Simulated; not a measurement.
input.yaml

```yaml
crystal:
  lattice:
    - [0.0, 2.9797207941, 2.9797207941]
    - [2.9797207941, 0.0, 2.9797207941]
    - [2.9797207941, 2.9797207941, 0.0]
  atoms:
    - { symbol: Pd, position: [0.125, 0.125, 0.125], spin: -0.458 }
    - { symbol: Pd, position: [0.875, 0.875, 0.875], spin: -0.458 }
hamiltonian:
  xc: pbe
  pseudopotentials:
    kind: paw
    paw:
      Pd: "pseudopotentials/Pd.paw"
basis:
  ecutwfc: 420
  fft_grid_basis: typed
kpoints:
  mp_grid: { grid: [11, 11, 11], shift: [0, 0, 0] }
magnetization:
  spin_polarized: true
scf:
  occupations: { method: fermi_dirac, width: 0.05 }
  lower_state_search: "off"
output:
  stress: true
```

Output

```
Engine: dft, x86_64-unknown-linux-gnu
Pseudopotentials: kind: paw
Pseudopotential: Pd, paw, valence charge 18, recommended cutoff 420 eV (normal) 
Functional definition: PBE
  parameter kappa = 0.804
  parameter beta = 0.06672455060314922
  exchange = pbe_x(kappa = kappa, mu = beta*pi^2/3)
  correlation = pbe_c(beta = beta)
Crystal: 2 atoms, lattice volume = 52.912 Å³
Basis set: ecut = 420 eV, 1037 PW (Γ)
Bands: 23, of which v1, the nominal top of the filled ones, is band 18 counted from 1 (17 counted from 0)
Symmetry: 48 space group operations
Space group: Fd-3m (ITA 227), of the structure as read, at distance tolerance 3.8e-5 Å
Magnetic group: BNS 227.128 (UNI 1630), of the structure as read, at distance tolerance 3.8e-5 Å
k-points: 56 of 1331
Non-local potential: Pd, projectors of the file, l = 0: 2, l = 1: 2, l = 2: 2, l = 3: 1
PAW form: soft (Blöchl's): semilocal exchange-correlation on the pseudo side does not see the compensation charge
PAW one-centre angular grid: Pd, 590 points (default); XC on 64 Gauss nodes
Initial density: superposition of atomic densities (chi_scale 0.1, normalization cell)
Starting moments: Σ|m| = 0.916 μB on 2 of 2 sites
Initial wavefunctions: pseudopotential atomic-orbital guess
Functional: x = pbe(κ = 0.804, μ = 0.2195149727645171), c = pbe(β = 0.06672455060314922)
SCF iter   1: F=—  HF=-13945.440427 eV  |F-HF|=—  |Δ(HF+E_count)|=         —  Δρ=6.37e-2 (↑6.37e-2 ↓6.00e-2)  dr2=1.01e1  dr2_m=6.54e-3  M=-1.014 μB ∫|m|=1.019 μB  β_m=1.00  ethr=3.10e-3  ⟨swp⟩=5.8  Hψ=10701  notcnv=0
SCF iter   2: F=—  HF=-13943.812883 eV  |F-HF|=—  |Δ(HF+E_count)|=    1.63e0  Δρ=3.00e-2 (↑3.00e-2 ↓2.49e-2)  dr2=2.11e0  dr2_m=4.34e-3  M=-1.087 μB ∫|m|=1.116 μB  β_m=1.00  ethr=3.10e-3  ⟨swp⟩=2.2  Hψ=5156  notcnv=0
SCF iter   3: F=—  HF=-13943.402991 eV  |F-HF|=—  |Δ(HF+E_count)|=   4.10e-1  Δρ=1.03e-2 (↑1.03e-2 ↓9.93e-3)  dr2=1.14e-1  dr2_m=3.09e-3  M=-0.976 μB ∫|m|=1.012 μB  β_m=0.30  ethr=3.10e-3  ⟨swp⟩=2.1  Hψ=4457  notcnv=0
SCF iter   4: F=—  HF=-13943.399493 eV  |F-HF|=—  |Δ(HF+E_count)|=   3.50e-3  Δρ=3.03e-3 (↑3.03e-3 ↓2.71e-3)  dr2=2.42e-3  dr2_m=2.81e-3  M=-0.951 μB ∫|m|=0.986 μB  β_m=0.30  ethr=3.16e-4  ⟨swp⟩=2.0  Hψ=5453  notcnv=0  defer=3
SCF iter   5: F=—  HF=-13943.399450 eV  |F-HF|=—  |Δ(HF+E_count)|=   4.30e-5  Δρ=2.02e-3 (↑2.02e-3 ↓1.76e-3)  dr2=4.69e-4  dr2_m=1.47e-3  M=-0.949 μB ∫|m|=0.984 μB  β_m=0.30  ethr=6.73e-6  ⟨swp⟩=1.6  Hψ=3455  notcnv=0  defer=3
SCF iter   6: F=—  HF=-13943.400852 eV  |F-HF|=—  |Δ(HF+E_count)|=   1.40e-3  Δρ=1.31e-3 (↑1.27e-3 ↓1.31e-3)  dr2=5.74e-6  dr2_m=8.01e-4  M=-0.947 μB ∫|m|=0.981 μB  β_m=0.30  ethr=1.30e-6  ⟨swp⟩=2.2  Hψ=4148  notcnv=0  defer=3
SCF iter   7: F=—  HF=-13943.401085 eV  |F-HF|=—  |Δ(HF+E_count)|=   2.33e-4  Δρ=1.01e-3 (↑1.01e-3 ↓9.91e-4)  dr2=8.42e-7  dr2_m=4.83e-4  M=-0.943 μB ∫|m|=0.977 μB  β_m=0.30  ethr=1.60e-8  ⟨swp⟩=2.3  Hψ=4366  notcnv=0  defer=3
Mixer restart at iter 7: flushing history
spin-set hold released at iteration 7 (site moments contracting): the magnetisation degrees of freedom join the quasi-Newton model from the next iteration; the mixer history was flushed
SCF iter   8: F=—  HF=-13943.401207 eV  |F-HF|=—  |Δ(HF+E_count)|=   1.22e-4  Δρ=7.79e-4 (↑7.79e-4 ↓7.69e-4)  dr2=4.07e-7  dr2_m=2.90e-4  M=-0.941 μB ∫|m|=0.975 μB  β_m=0.65  ethr=2.34e-9  ⟨swp⟩=2.0  Hψ=4516  notcnv=0  defer=3
SCF iter   9: F=—  HF=-13943.401359 eV  |F-HF|=—  |Δ(HF+E_count)|=   1.52e-4  Δρ=8.75e-5 (↑8.75e-5 ↓6.48e-5)  dr2=4.47e-7  dr2_m=2.80e-6  M=-0.932 μB ∫|m|=0.965 μB  β_m=0.82  ethr=1.13e-9  ⟨swp⟩=3.0  Hψ=5633  notcnv=0  defer=3
SCF iter  10: F=—  HF=-13943.401363 eV  |F-HF|=—  |Δ(HF+E_count)|=   4.22e-6  Δρ=5.28e-5 (↑4.03e-5 ↓5.28e-5)  dr2=4.85e-6  dr2_m=4.18e-8  M=-0.930 μB ∫|m|=0.963 μB  β_m=0.64  ethr=1.13e-9  ⟨swp⟩=2.8  Hψ=5445  notcnv=0  defer=3
SCF iter  11: F=—  HF=-13943.401362 eV  |F-HF|=—  |Δ(HF+E_count)|=   7.95e-7  Δρ=4.16e-5 (↑4.16e-5 ↓9.47e-6)  dr2=1.40e-6  dr2_m=1.53e-7  M=-0.930 μB ∫|m|=0.962 μB  β_m=0.53  ethr=1.13e-9  ⟨swp⟩=2.1  Hψ=4679  notcnv=0  defer=3
SCF iter  12: F=—  HF=-13943.401362 eV  |F-HF|=—  |Δ(HF+E_count)|=   1.39e-7  Δρ=1.84e-5 (↑1.84e-5 ↓3.49e-6)  dr2=2.37e-7  dr2_m=3.61e-8  M=-0.930 μB ∫|m|=0.962 μB  β_m=0.76  ethr=1.13e-9  ⟨swp⟩=2.3  Hψ=3987  notcnv=0  defer=3
iter 13 did not close the SCF: its close was put off for a magnetic moment that had not settled (scf_convergence_deferred on its scf_iter line)
SCF iter  13: F=-13943.401362 eV  HF=-13943.401362 eV  |F-HF|=7.62e-9  |Δ(HF+E_count)|=   1.34e-8  Δρ=3.75e-6 (↑3.75e-6 ↓8.79e-7)  dr2=1.01e-8  dr2_m=1.41e-9  M=-0.930 μB ∫|m|=0.962 μB  β_m=0.72  ethr=2.78e-10  ⟨swp⟩=3.6  Hψ=7647  notcnv=0
SCF iter  14: F=-13943.401362 eV  HF=-13943.401362 eV  |F-HF|=4.91e-11  |Δ(HF+E_count)|=  7.48e-10  Δρ=3.57e-7 (↑3.57e-7 ↓8.15e-8)  dr2=7.21e-11  dr2_m=1.66e-11  M=-0.930 μB ∫|m|=0.962 μB  ethr=2.79e-11  ⟨swp⟩=1.6  Hψ=7213  notcnv=0
SCF 1 converged in 14 iterations: F = -13943.401362 eV  dr2 = 7.21e-11
SCF converged after 14 iterations
Magnetization: -0.9296 μB (17.5352 up, 18.4648 down)
Absolute magnetization: 0.9620 μB (∫|ρ↑−ρ↓|, with the PAW one-centre terms)
Spin contamination: 0.0042 ħ² per cell (⟨S²⟩ above its minimum at these occupations)
Per-site moments (μB) at R_I (Å): [(-0.452438870575163, 1.064461985348578), (-0.45243887057516285, 1.064461985348578)]
Free energy (F): -13943.401362 eV
Harris-Foulkes:  -13943.401362 eV  (|F-HF|=4.91e-11)
Internal energy: -13943.360394 eV  (E = F + TS)
E sigma→0 (E₀):  -13943.380878 eV
Entropy (-TS):   -0.040968 eV (-20.484 meV/atom)
Fermi energy:    8.817369 eV
--- Per-component energies (eV) ---
  E_band       = -651.554756
  E_kinetic    = 1025.686781
  E_local      = -5671.388922  (includes V_loc(G=0)·N_el)
  E_nonlocal   = 436.709144
  E_hartree    = 2318.475742
  E_xc         = -333.328175
  E_vxc        = -417.518270  (∫ρ·V_xc dr)
  E_paw        = -7502.337274  (= ΣΔE_a)
  E_vpaw       = -661.994518  (= ΣTr[D̂ρ^β])
  E_aug_tail   = 0.000351  (compensation charges beyond the density's cutoff)
  E_ewald      = -4217.178041
  E_smearing   = -0.040968  (= −TS)
  E_closure    = -0.000000  (closes the sum)
  Σ components = -13943.401362   (vs F -13943.401362, Δ=0.00e0)
--- Stress (GPa, compression-positive) ---
       -4.149388       0.000000      -0.000000
        0.000000      -4.149388       0.000000
       -0.000000       0.000000      -4.149388
  P = ⅓ Tr σ = -4.1494 GPa (-41.494 kbar)
```

Command:

```sh
dft run input.yaml --threads 1 --pin off --max-ram 3584MiB --backend cpu --events-out ev --progress --plain --runs-dir out
```

On 1 thread of Intel(R) Xeon(R) Platinum 8259CL CPU @ 2.50GHz (Skylake/Cascade Lake) (shared host) this took about 12 s of wall time and 11 s of CPU time.
